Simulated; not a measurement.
# MgCO3: levels at named points

Aim: the gap, band edges and levels at named points of MgCO3.

Method: DFT PBE, scalar-relativistic, plane waves, PAW.

That is the level of the relaxation; later steps name their own.

### Step 1. Starting point

Symmetry: R-3c, No. 167, trigonal system. Conventional cell: a = 4.615 Å, b = 4.615 Å, c = 15.132 Å, α = 90.00°, β = 90.00°, γ = 120.00°. Mg (site symmetry -3) has 6 O at 2.11 Å as nearest neighbours. C (site symmetry 32) is surrounded by 3 O at 1.27 Å. O (site symmetry 2) is surrounded by 1 C at 1.27 Å.

As a file:

```
CELL_PARAMETERS angstrom
2.30760 1.33229 5.04401
-2.30760 1.33229 5.04401
0.00000 -2.66459 5.04401
ATOMIC_POSITIONS crystal
Mg 0.00000 0.00000 0.00000
Mg 0.50000 0.50000 0.50000
C 0.25000 0.25000 0.25000
C 0.75000 0.75000 0.75000
O 0.52430 0.97570 0.25000
O 0.25000 0.52430 0.97570
O 0.97570 0.25000 0.52430
O 0.47570 0.02430 0.75000
O 0.75000 0.47570 0.02430
O 0.02430 0.75000 0.47570
```

### Step 2. Probe: one point at the start

Contents of input.yaml:

```yaml
crystal:
  lattice:
    - [2.30760195, 1.33229461, 5.04400861]
    - [-2.30760195, 1.33229461, 5.04400861]
    - [0.0, -2.66458921, 5.04400861]
  atoms:
    - { symbol: Mg, position: [0.0, 0.0, 0.0] }
    - { symbol: Mg, position: [0.5, 0.5, 0.5] }
    - { symbol: C, position: [0.25, 0.25, 0.25] }
    - { symbol: C, position: [0.75, 0.75, 0.75] }
    - { symbol: O, position: [0.5243, 0.9757, 0.25] }
    - { symbol: O, position: [0.25, 0.5243, 0.9757] }
    - { symbol: O, position: [0.9757, 0.25, 0.5243] }
    - { symbol: O, position: [0.4757, 0.0243, 0.75] }
    - { symbol: O, position: [0.75, 0.4757, 0.0243] }
    - { symbol: O, position: [0.0243, 0.75, 0.4757] }
basis:
  ecutwfc: 420
kpoints:
  mp_grid: { grid: [6, 6, 6] }
hamiltonian:
  xc: pbe
scf:
  occupations: { method: gaussian, width: 0.1 }
output:
  forces: true
  stress: true
  eigenvalues: true
```

Command:

```console
dft run input.yaml --threads 2 --pin off --max-ram 5120MiB --backend cpu --events-out ev --progress --plain --runs-dir out
```

The program printed, cut to the lines that bear on the results:

```text
[...]
SCF converged after 6 iterations
Free energy (F): -7759.442701 eV
[...]
E sigma→0 (E₀):  -7759.442701 eV
Fermi energy:    8.198453 eV
[...]
--- Forces (eV/Å), atoms counted from 1 ---
  atom   1  Mg     0.00000000     0.00000000    -0.00000000
  atom   2  Mg     0.00000000    -0.00000000     0.00000000
  atom   3  C     -0.00000000     0.00000000    -0.00000000
  atom   4  C      0.00000000    -0.00000000     0.00000000
  atom   5  O      1.78915222     0.00000000    -0.00000000
  atom   6  O     -0.89457611     1.54945127    -0.00000000
  atom   7  O     -0.89457611    -1.54945127     0.00000000
  atom   8  O     -1.78915222     0.00000000     0.00000000
[...]
--- Stress (GPa, compression-positive) ---
       15.163293      -0.000000      -0.000000
       -0.000000      15.163293      -0.000000
       -0.000000      -0.000000       1.643711
  P = ⅓ Tr σ = 10.6568 GPa (106.568 kbar)
--- Band table (eV; the first three rows and the last of 32) ---
[...]
```

Run time: 4.3 s. Hardware: 2 threads of Arm Neoverse V1, shared host; peak memory 0.41 GiB.

From the probe: pressure 10.7 GPa, largest force 1.79 eV/Å, gap on this mesh 5.23 eV. 

### Step 3. Coarse relaxation

input.yaml, as its differences from that of step 2:

```diff
@@ -28 +28,6 @@
   eigenvalues: true
+relax:
+  adjacent_minimum: "off"
+  f_tol: 0.05
+  max_steps: 80
+  cell: { stress_tol: 0.5 }
```

Command:

```console
dft run input.yaml --threads 2 --pin off --max-ram 5120MiB --backend cpu --events-out ev --progress --plain --runs-dir out
```

The program printed:

```text
Warning: RAYON_NUM_THREADS=2 ignored (pool sized by the plan → 2); use --threads N
Engine: dft, aarch64-unknown-linux-gnu
Pseudopotentials: kind: paw
Pseudopotential: Mg, paw, valence charge 10, recommended cutoff 420 eV (normal), Mg.paw
Pseudopotential: C, paw, valence charge 4, recommended cutoff 420 eV (normal), C.paw
Pseudopotential: O, paw, valence charge 6, recommended cutoff 420 eV (normal), O.paw
Functional definition: PBE
  parameter kappa = 0.804
  parameter beta = 0.06672455060314922
  exchange = pbe_x(kappa = kappa, mu = beta*pi^2/3)
  correlation = pbe_c(beta = beta)
Crystal: 10 atoms, lattice volume = 93.044 Å³
Basis set: ecut = 420 eV, 1835 PW (Γ), exchange–correlation on 80×80×80 points (8 copies of the dense FFT grid, shifted against one another)
Bands: 42, of which v1, the nominal top of the filled ones, is band 32 counted from 1 (31 counted from 0)
Symmetry: 12 space group operations
Space group: R-3c (ITA 167), of the structure as read, at distance tolerance 4.5e-5 Å
k-points: 32 of 216
Non-local potential: Mg, projectors of the file, l = 0: 3, l = 1: 2, l = 2: 1
Non-local potential: C, projectors of the file, l = 0: 2, l = 1: 2, l = 2: 1
Non-local potential: O, projectors of the file, l = 0: 2, l = 1: 2, l = 2: 1
PAW form: soft (Blöchl's): semilocal exchange-correlation on the pseudo side does not see the compensation charge
PAW one-centre angular grid: Mg, 110 points (default); XC on 64 Gauss nodes
PAW one-centre angular grid: C, 110 points (default); XC on 64 Gauss nodes
PAW one-centre angular grid: O, 110 points (default); XC on 64 Gauss nodes
Initial density: superposition of atomic densities (neutral atoms: chi_scale 0, normalization atom), corrected by the library's trained network
Initial wavefunctions: pseudopotential atomic-orbital guess
Functional: x = pbe(κ = 0.804, μ = 0.2195149727645171), c = pbe(β = 0.06672455060314922)
SCF iter   1: F=—  HF=-7759.440329 eV  |F-HF|=—  |Δ(HF+E_count)|=         —  Δρ=1.31e-3  dr2=2.49e-4  ethr=1.77e-3  ⟨swp⟩=6.1  Hψ=5781  notcnv=0  defer=41
preconditioner: auto → Resta (q_TF=auto, 2.563 Å⁻¹)  ε∞=3.2  [insulator: Δε(μ)=5.225 eV  Ē_g=18.045 eV  σ=0.100 eV  W_gap=1.00  n_scr=22 (ndim 8)  ℏωp=26.7 eV  f_vac=0.006  D(μ)=0.00/eV (n_scr^D=0)  ε∞_Penn≈3.2]
SCF iter   2: F=—  HF=-7759.441734 eV  |F-HF|=—  |Δ(HF+E_count)|=   1.41e-3  Δρ=6.84e-4  dr2=7.43e-5  ethr=3.89e-7  ⟨swp⟩=3.0  Hψ=3331  notcnv=0  defer=54
SCF iter   3: F=—  HF=-7759.442666 eV  |F-HF|=—  |Δ(HF+E_count)|=   9.32e-4  Δρ=2.01e-4  dr2=1.47e-5  ethr=1.16e-7  ⟨swp⟩=2.0  Hψ=2236  notcnv=0  defer=54
SCF iter   4: F=—  HF=-7759.442697 eV  |F-HF|=—  |Δ(HF+E_count)|=   3.06e-5  Δρ=6.34e-5  dr2=1.05e-6  ethr=2.29e-8  ⟨swp⟩=2.0  Hψ=1982  notcnv=0  defer=54
SCF iter   5: F=—  HF=-7759.442700 eV  |F-HF|=—  |Δ(HF+E_count)|=   3.94e-6  Δρ=2.31e-5  dr2=2.29e-7  ethr=1.63e-9  ⟨swp⟩=2.0  Hψ=2238  notcnv=0  defer=54
SCF iter   6: F=-7759.442701 eV  HF=-7759.442701 eV  |F-HF|=1.46e-8  |Δ(HF+E_count)|=   2.33e-7  Δρ=3.68e-6  dr2=6.50e-9  ethr=1.56e-10  ⟨swp⟩=11.6  Hψ=6110  notcnv=0
SCF 1 converged in 6 iterations: F = -7759.442701 eV  dr2 = 6.50e-9
relax step   1: F+E_penalty+E_count = -7759.44270070 eV  Δ(F+E_penalty+E_count) = +0.000e0 eV  max|allowed force component| = 1.789e0 eV/Å  Δτ_max = 0.0000 Å  P = +10.657 GPa  Ω = 93.044 Å³  (6 SCF iters, dr2 threshold 1.00e-7 eV, accepted)
Crystal: 10 atoms, lattice volume = 94.810 Å³
Basis set: ecut = 420 eV, 1877 PW (Γ), exchange–correlation on 80×80×80 points (8 copies of the dense FFT grid, shifted against one another)
Initial density: handed on by an earlier stage of this run
Initial wavefunctions: those handed on with the density
iter 1 solved again at ethr=4.92e-5 eV; its pass at ethr=3.10e-3 eV (dr2=3.15e-2 eV) is discarded
SCF iter   1: F=—  HF=-7759.601882 eV  |F-HF|=—  |Δ(HF+E_count)|=         —  Δρ=7.08e-3  dr2=3.15e-2  ethr=4.92e-5  ⟨swp⟩=2.3  Hψ=7140  notcnv=0
preconditioner: auto → Resta (q_TF=auto, 2.555 Å⁻¹)  ε∞=3.2  [insulator: Δε(μ)=5.078 eV  Ē_g=17.722 eV  σ=0.100 eV  W_gap=1.00  n_scr=22 (ndim 8)  ℏωp=26.4 eV  f_vac=0.007  D(μ)=0.00/eV (n_scr^D=0)  ε∞_Penn≈3.2]
SCF iter   2: F=—  HF=-7759.592637 eV  |F-HF|=—  |Δ(HF+E_count)|=   9.25e-3  Δρ=2.64e-3  dr2=4.19e-3  ethr=4.92e-5  ⟨swp⟩=2.1  Hψ=1848  notcnv=0
SCF iter   3: F=—  HF=-7759.591662 eV  |F-HF|=—  |Δ(HF+E_count)|=   9.75e-4  Δρ=8.90e-4  dr2=6.21e-4  ethr=6.54e-6  ⟨swp⟩=2.1  Hψ=1826  notcnv=0
SCF iter   4: F=—  HF=-7759.591568 eV  |F-HF|=—  |Δ(HF+E_count)|=   9.37e-5  Δρ=2.61e-4  dr2=7.36e-5  ethr=9.70e-7  ⟨swp⟩=2.8  Hψ=2261  notcnv=0
SCF iter   5: F=—  HF=-7759.591571 eV  |F-HF|=—  |Δ(HF+E_count)|=   3.02e-6  Δρ=5.39e-5  dr2=1.95e-6  ethr=1.15e-7  ⟨swp⟩=2.9  Hψ=2245  notcnv=0
SCF iter   6: F=-7759.591573 eV  HF=-7759.591572 eV  |F-HF|=3.65e-8  |Δ(HF+E_count)|=   1.48e-6  Δρ=6.49e-6  dr2=2.63e-8  ethr=1.56e-9  ⟨swp⟩=9.1  Hψ=6234  notcnv=0
SCF 2 converged in 6 iterations: F = -7759.591573 eV  dr2 = 2.63e-8
relax step   2: F+E_penalty+E_count = -7759.59157252 eV  Δ(F+E_penalty+E_count) = -1.489e-1 eV  max|allowed force component| = 4.757e-1 eV/Å  Δτ_max = 0.0053 Å  P = +3.330 GPa  Ω = 94.810 Å³  energy of the carried Pulay correction = -9.233e-3 eV  (6 SCF iters, dr2 threshold 1.00e-6 eV, accepted)
Crystal: 10 atoms, lattice volume = 96.135 Å³
Basis set: ecut = 420 eV, 1901 PW (Γ), exchange–correlation on 80×80×80 points (8 copies of the dense FFT grid, shifted against one another)
iter 1 solved again at ethr=1.19e-5 eV; its pass at ethr=3.10e-3 eV (dr2=7.64e-3 eV) is discarded
SCF iter   1: F=—  HF=-7759.604148 eV  |F-HF|=—  |Δ(HF+E_count)|=         —  Δρ=3.38e-3  dr2=7.67e-3  ethr=1.19e-5  ⟨swp⟩=1.5  Hψ=5943  notcnv=0
preconditioner: auto → Resta (q_TF=auto, 2.549 Å⁻¹)  ε∞=3.2  [insulator: Δε(μ)=5.014 eV  Ē_g=17.594 eV  σ=0.100 eV  W_gap=1.00  n_scr=22 (ndim 8)  ℏωp=26.2 eV  f_vac=0.010  D(μ)=0.00/eV (n_scr^D=0)  ε∞_Penn≈3.2]
SCF iter   2: F=—  HF=-7759.601957 eV  |F-HF|=—  |Δ(HF+E_count)|=   2.19e-3  Δρ=1.24e-3  dr2=1.12e-3  ethr=1.19e-5  ⟨swp⟩=2.0  Hψ=1884  notcnv=0
SCF iter   3: F=—  HF=-7759.601775 eV  |F-HF|=—  |Δ(HF+E_count)|=   1.82e-4  Δρ=4.50e-4  dr2=2.04e-4  ethr=1.75e-6  ⟨swp⟩=2.7  Hψ=2168  notcnv=0
SCF iter   4: F=—  HF=-7759.601774 eV  |F-HF|=—  |Δ(HF+E_count)|=   1.77e-6  Δρ=1.44e-4  dr2=2.37e-5  ethr=3.19e-7  ⟨swp⟩=2.8  Hψ=2167  notcnv=0
SCF iter   5: F=-7759.601780 eV  HF=-7759.601779 eV  |F-HF|=5.71e-7  |Δ(HF+E_count)|=   5.64e-6  Δρ=2.87e-5  dr2=5.07e-7  ethr=1.56e-9  ⟨swp⟩=7.3  Hψ=7451  notcnv=0
SCF 3 converged in 5 iterations: F = -7759.601780 eV  dr2 = 5.07e-7
relax step   3: F+E_penalty+E_count = -7759.60177983 eV  Δ(F+E_penalty+E_count) = -1.021e-2 eV  max|allowed force component| = 7.244e-3 eV/Å  Δτ_max = 0.0045 Å  P = +0.199 GPa  Ω = 96.135 Å³  energy of the carried Pulay correction = -1.604e-2 eV  (5 SCF iters, dr2 threshold 1.00e-6 eV, accepted)
Initial wavefunctions: pseudopotential atomic-orbital guess (no wavefunctions were taken with the density)
iter 1 solved again at ethr=7.72e-8 eV; its pass at ethr=3.10e-3 eV (dr2=4.94e-5 eV) is discarded
SCF iter   1: F=—  HF=-7759.619976 eV  |F-HF|=—  |Δ(HF+E_count)|=         —  Δρ=3.86e-4  dr2=1.68e-5  ethr=7.72e-8  ⟨swp⟩=3.6  Hψ=9508  notcnv=0
preconditioner: auto → Resta (q_TF=auto, 2.549 Å⁻¹)  ε∞=3.2  [insulator: Δε(μ)=5.028 eV  Ē_g=17.608 eV  σ=0.100 eV  W_gap=1.00  n_scr=22 (ndim 8)  ℏωp=26.2 eV  f_vac=0.007  D(μ)=0.00/eV (n_scr^D=0)  ε∞_Penn≈3.2]
SCF iter   2: F=—  HF=-7759.620338 eV  |F-HF|=—  |Δ(HF+E_count)|=   3.62e-4  Δρ=1.90e-4  dr2=4.28e-6  ethr=2.63e-8  ⟨swp⟩=2.0  Hψ=1918  notcnv=0
SCF iter   3: F=—  HF=-7759.620452 eV  |F-HF|=—  |Δ(HF+E_count)|=   1.14e-4  Δρ=5.06e-5  dr2=4.78e-7  ethr=6.69e-9  ⟨swp⟩=2.1  Hψ=2030  notcnv=0
SCF iter   4: F=—  HF=-7759.620458 eV  |F-HF|=—  |Δ(HF+E_count)|=   5.79e-6  Δρ=5.43e-6  dr2=2.09e-8  ethr=7.47e-10  ⟨swp⟩=2.0  Hψ=2112  notcnv=0
SCF iter   5: F=-7759.620458 eV  HF=-7759.620458 eV  |F-HF|=6.17e-9  |Δ(HF+E_count)|=   1.61e-8  Δρ=1.61e-6  dr2=2.54e-9  ethr=1.56e-11  ⟨swp⟩=7.5  Hψ=5333  notcnv=0
SCF 4 converged in 5 iterations: F = -7759.620458 eV  dr2 = 2.54e-9
relax step   4: F+E_penalty+E_count = -7759.62045829 eV  Δ(F+E_penalty+E_count) = -1.868e-2 eV  max|allowed force component| = 4.675e-3 eV/Å  Δτ_max = 0.0000 Å  P = +0.518 GPa  Ω = 96.135 Å³  stress off target by 6.28e-1 GPa  SCF on the basis re-selected at this cell (its energy is not comparable with the rows above)  (5 SCF iters)
basis re-selected at this cell: Δ(F+E_penalty+E_count) = -1.868e-2 eV, ΔP = +0.319 GPa vs the last step (what re-selecting the basis moved, of the pressure what is left beyond the Pulay correction that the steps carried, after the strain that the cell walked since its last selection, with what the two solves' SCF thresholds leave and, on support functions, any second-order correction that the steps lacked; it is no measure of the basis error at this ecutwfc). This SCF's stress stands 6.28e-1 GPa from its target on what of the cell is left free (relax.cell.stress_tol is 5.00e-1 GPa) and its largest allowed force component is 4.67e-3 eV/Å (relax.f_tol is 5.00e-2 eV/Å): not within both, so this SCF does not close the relaxation
Crystal: 10 atoms, lattice volume = 96.470 Å³
iter 1 solved again at ethr=4.02e-7 eV; its pass at ethr=3.10e-3 eV (dr2=2.57e-4 eV) is discarded
SCF iter   1: F=—  HF=-7759.619563 eV  |F-HF|=—  |Δ(HF+E_count)|=         —  Δρ=5.92e-4  dr2=2.62e-4  ethr=4.02e-7  ⟨swp⟩=2.2  Hψ=5933  notcnv=0
preconditioner: auto → Resta (q_TF=auto, 2.548 Å⁻¹)  ε∞=3.2  [insulator: Δε(μ)=5.022 eV  Ē_g=17.574 eV  σ=0.100 eV  W_gap=1.00  n_scr=22 (ndim 8)  ℏωp=26.2 eV  f_vac=0.008  D(μ)=0.00/eV (n_scr^D=0)  ε∞_Penn≈3.2]
SCF iter   2: F=—  HF=-7759.619505 eV  |F-HF|=—  |Δ(HF+E_count)|=   5.73e-5  Δρ=2.87e-4  dr2=5.65e-5  ethr=4.02e-7  ⟨swp⟩=3.0  Hψ=2264  notcnv=0
SCF iter   3: F=—  HF=-7759.619491 eV  |F-HF|=—  |Δ(HF+E_count)|=   1.39e-5  Δρ=1.01e-4  dr2=1.14e-5  ethr=8.82e-8  ⟨swp⟩=2.3  Hψ=2278  notcnv=0
SCF iter   4: F=-7759.619489 eV  HF=-7759.619489 eV  |F-HF|=1.41e-7  |Δ(HF+E_count)|=   2.18e-6  Δρ=2.48e-5  dr2=4.51e-7  ethr=1.54e-9  ⟨swp⟩=6.6  Hψ=6935  notcnv=0
SCF 5 converged in 4 iterations: F = -7759.619489 eV  dr2 = 4.51e-7
relax step   5: F+E_penalty+E_count = -7759.61948926 eV  Δ(F+E_penalty+E_count) = +9.690e-4 eV  max|allowed force component| = 9.484e-3 eV/Å  Δτ_max = 0.0014 Å  P = +0.046 GPa  Ω = 96.470 Å³  energy of the carried Pulay correction = -1.650e-3 eV  (4 SCF iters, dr2 threshold 9.87e-7 eV, accepted)
iter 1 solved again at ethr=4.02e-8 eV; its pass at ethr=3.10e-3 eV (dr2=2.57e-5 eV) is discarded
SCF iter   1: F=—  HF=-7759.620858 eV  |F-HF|=—  |Δ(HF+E_count)|=         —  Δρ=8.27e-5  dr2=7.11e-7  ethr=4.02e-8  ⟨swp⟩=4.0  Hψ=9722  notcnv=0
preconditioner: auto → Resta (q_TF=auto, 2.548 Å⁻¹)  ε∞=3.2  [insulator: Δε(μ)=5.027 eV  Ē_g=17.574 eV  σ=0.100 eV  W_gap=1.00  n_scr=22 (ndim 8)  ℏωp=26.2 eV  f_vac=0.007  D(μ)=0.00/eV (n_scr^D=0)  ε∞_Penn≈3.2]
SCF iter   2: F=—  HF=-7759.620923 eV  |F-HF|=—  |Δ(HF+E_count)|=   6.45e-5  Δρ=4.20e-5  dr2=2.61e-7  ethr=1.11e-9  ⟨swp⟩=2.2  Hψ=1935  notcnv=0
SCF iter   3: F=—  HF=-7759.620939 eV  |F-HF|=—  |Δ(HF+E_count)|=   1.66e-5  Δρ=9.37e-6  dr2=5.59e-8  ethr=4.08e-10  ⟨swp⟩=2.0  Hψ=1867  notcnv=0
SCF iter   4: F=-7759.620939 eV  HF=-7759.620939 eV  |F-HF|=1.20e-7  |Δ(HF+E_count)|=   1.71e-8  Δρ=3.52e-6  dr2=2.49e-9  ethr=1.56e-11  ⟨swp⟩=7.0  Hψ=6494  notcnv=0
SCF 6 converged in 4 iterations: F = -7759.620939 eV  dr2 = 2.49e-9
relax step   6: F+E_penalty+E_count = -7759.62093944 eV  Δ(F+E_penalty+E_count) = -1.450e-3 eV  max|allowed force component| = 9.703e-3 eV/Å  Δτ_max = 0.0000 Å  P = +0.060 GPa  Ω = 96.470 Å³  stress off target by 9.41e-2 GPa  SCF on the basis re-selected at this cell (its energy is not comparable with the rows above)  (4 SCF iters)
basis re-selected at this cell: Δ(F+E_penalty+E_count) = -1.450e-3 eV, ΔP = +0.014 GPa vs the last step (what re-selecting the basis moved, of the pressure what is left beyond the Pulay correction that the steps carried, after the strain that the cell walked since its last selection, with what the two solves' SCF thresholds leave and, on support functions, any second-order correction that the steps lacked; it is no measure of the basis error at this ecutwfc). This SCF's stress stands 9.41e-2 GPa from its target on what of the cell is left free (relax.cell.stress_tol is 5.00e-1 GPa) and its largest allowed force component is 9.70e-3 eV/Å (relax.f_tol is 5.00e-2 eV/Å): within both
SCF converged after 4 iterations
Free energy (F): -7759.620939 eV
Harris-Foulkes:  -7759.620939 eV  (|F-HF|=1.20e-7)
Internal energy: -7759.620939 eV  (E = F + TS)
E sigma→0 (E₀):  -7759.620939 eV
Fermi energy:    7.629990 eV
--- Per-component energies (eV) ---
  E_band       = -806.745518
  E_kinetic    = 1392.817711
  E_local      = -5399.691103  (includes V_loc(G=0)·N_el)
  E_nonlocal   = 532.854392
  E_hartree    = 1856.343963
  E_xc         = -596.103634
  E_vxc        = -757.784191  (∫ρ·V_xc dr)
  E_paw        = -1734.980509  (= ΣΔE_a)
  E_vpaw       = -287.647261  (= ΣTr[D̂ρ^β])
  E_aug_tail   = 0.014988  (compensation charges beyond the density's cutoff)
  E_ewald      = -3810.876747
  E_smearing   = -0.000000  (= −TS)
  E_closure    = 0.000000  (closes the sum)
  Σ components = -7759.620939   (vs F -7759.620939, Δ=0.00e0)
--- Forces (eV/Å), atoms counted from 1 ---
  atom   1  Mg    -0.00000000     0.00000000     0.00000000
  atom   2  Mg     0.00000000     0.00000000    -0.00000000
  atom   3  C     -0.00000000     0.00000000     0.00000000
  atom   4  C      0.00000000     0.00000000    -0.00000000
  atom   5  O     -0.00970313    -0.00000000     0.00000000
  atom   6  O      0.00485156    -0.00840315     0.00000000
  atom   7  O      0.00485156     0.00840315    -0.00000000
  atom   8  O      0.00970313    -0.00000000     0.00000000
  atom   9  O     -0.00485156     0.00840315    -0.00000000
  atom  10  O     -0.00485156    -0.00840315     0.00000000
  max |Σ_I F_I| component: 3.47e-18 eV/Å
--- Stress (GPa, compression-positive) ---
        0.043471       0.000000      -0.000000
        0.000000       0.043471       0.000000
        0.000000       0.000000       0.094105
  P = ⅓ Tr σ = 0.0603 GPa (0.603 kbar)
--- Band table (eV; the first three rows and the last of 32) ---
  k-point 0: bands = ["-67.8028", "-67.8025", "-34.5731", "-34.5731", "-34.5700", "-34.5700", "-34.5405", "-34.5342", "-16.7398", "-16.2435", "-13.3149", "-13.3149", "-13.1555", "-13.1555", "-3.2142", "-3.0663", "-1.7101", "-1.2170", "-1.2170", "-0.8599", "-0.8599", "0.6682", "3.2834", "3.2834", "3.3217", "3.3217", "3.5132", "3.7249", "3.7249", "4.2621", "4.6649", "4.6649", "10.5144", "10.8788", "11.1119", "15.5643", "17.4775", "17.4775", "17.5137", "17.5974", "18.0682", "18.0682"]
  k-point 1: bands = ["-67.8028", "-67.8025", "-34.5729", "-34.5729", "-34.5703", "-34.5703", "-34.5400", "-34.5346", "-16.6814", "-16.2495", "-13.3501", "-13.3181", "-13.2178", "-13.1836", "-3.0717", "-2.9473", "-1.5768", "-1.2462", "-1.1051", "-0.9303", "-0.7617", "0.5553", "2.9229", "2.9612", "3.4161", "3.4223", "3.4593", "3.5851", "3.8494", "4.4386", "4.4916", "4.6242", "10.5598", "10.8874", "11.6081", "15.8989", "16.6161", "16.6575", "16.9407", "17.7201", "17.7898", "18.0430"]
  k-point 2: bands = ["-67.8027", "-67.8026", "-34.5725", "-34.5724", "-34.5710", "-34.5709", "-34.5388", "-34.5357", "-16.5368", "-16.2847", "-13.4195", "-13.3510", "-13.3159", "-13.2442", "-2.7658", "-2.6929", "-1.3898", "-1.0637", "-1.0226", "-0.8573", "-0.5918", "0.1914", "2.3582", "2.4929", "2.9758", "3.1915", "3.5454", "3.5768", "4.0916", "4.1500", "4.7634", "4.8693", "10.7176", "10.8984", "12.6989", "15.2976", "15.8423", "15.9950", "16.6035", "17.3108", "17.5326", "17.6314"]
  k-point 31: bands = ["-67.8027", "-67.8027", "-34.5716", "-34.5716", "-34.5716", "-34.5716", "-34.5374", "-34.5374", "-16.4985", "-16.4985", "-13.2369", "-13.2369", "-13.2369", "-13.2369", "-3.2911", "-3.2911", "-1.0077", "-1.0077", "-1.0077", "-1.0077", "-0.3566", "-0.3566", "3.2639", "3.2639", "3.2639", "3.2639", "3.8658", "3.8658", "4.1522", "4.1522", "4.1522", "4.1522", "10.2329", "10.2329", "13.4270", "13.4270", "17.3289", "17.3289", "17.3289", "17.3289", "17.4096", "17.4096"]
--- Relaxed structure (4 steps of the walk, 4 accepted, 2 SCFs on fresh bases) ---
  F+E_penalty+E_count = -7759.62093944 eV   max|allowed force component| = 9.703e-3 eV/Å   (the final SCF, on the basis selected at the relaxed cell)
  cell:  # Å, volume = 96.4701 Å³
    - [2.3429156920592247, 1.3526830071753302, 5.073279210577721]
    - [-2.3429156920592247, 1.3526830071753302, 5.073279210577721]
    - [1.3938161662026157e-32, -2.7053660093216454, 5.073279211918601]
  atoms:
    - { symbol: Mg, position: [2.9073759499316056e-21, 4.049452299241843e-20, -4.340189891797437e-20] }
    - { symbol: Mg, position: [0.49999999999999994, 0.49999999999999994, 0.49999999999999994] }
    - { symbol: C, position: [0.24999999999999997, 0.24999999999999997, 0.24999999999999997] }
    - { symbol: C, position: [0.7499999999999999, 0.7499999999999999, 0.7499999999999999] }
    - { symbol: O, position: [0.5261238999301491, 0.973876100069851, 0.2499999999999999] }
    - { symbol: O, position: [0.25, 0.5261238999301491, 0.9738761000698506] }
    - { symbol: O, position: [0.9738761000698508, 0.24999999999999994, 0.5261238999301491] }
    - { symbol: O, position: [0.473876100069851, 0.026123899930149075, 0.75] }
    - { symbol: O, position: [0.75, 0.47387610006985087, 0.026123899930148964] }
    - { symbol: O, position: [0.026123899930149186, 0.75, 0.4738761000698508] }
```

Wall time 26 s (2 threads of Arm Neoverse V1, shared host); peak memory 0.44 GiB.

Relaxation path:

```csv
step,E - E(step 1) (eV/cell),largest force component (eV/Å),pressure (GPa),volume (Å³)
1,0.0000,1.7892,10.66,93.04
2,-0.1489,0.4757,3.33,94.81
3,-0.1591,0.0072,0.20,96.13
4,-0.1778,0.0047,0.52,96.13
5,-0.1768,0.0095,0.05,96.47
6,-0.1782,0.0097,0.06,96.47
```

Step 1 is the start. Steps 4, 6 each repeat the geometry before them on a plane-wave basis chosen anew, so the energy can jump there without any move.

Lengths and angles in the start's conventional setting:

|  | before | after | change |
| --- | --- | --- | --- |
| a (Å) | 4.615 | 4.686 | +1.5 % |
| b (Å) | 4.615 | 4.686 | +1.5 % |
| c (Å) | 15.132 | 15.220 | +0.6 % |
| volume (Å³/atom) | 9.30 | 9.65 | +3.7 % |
| shortest distance (Å) | 1.266 | 1.294 | +2.2 % |
| space group (0.01 Å) | R-3c | R-3c | same |

The run keeps the 12 symmetry operations of the start, so it could not have lowered the symmetry.

[end of part 1 of 3]
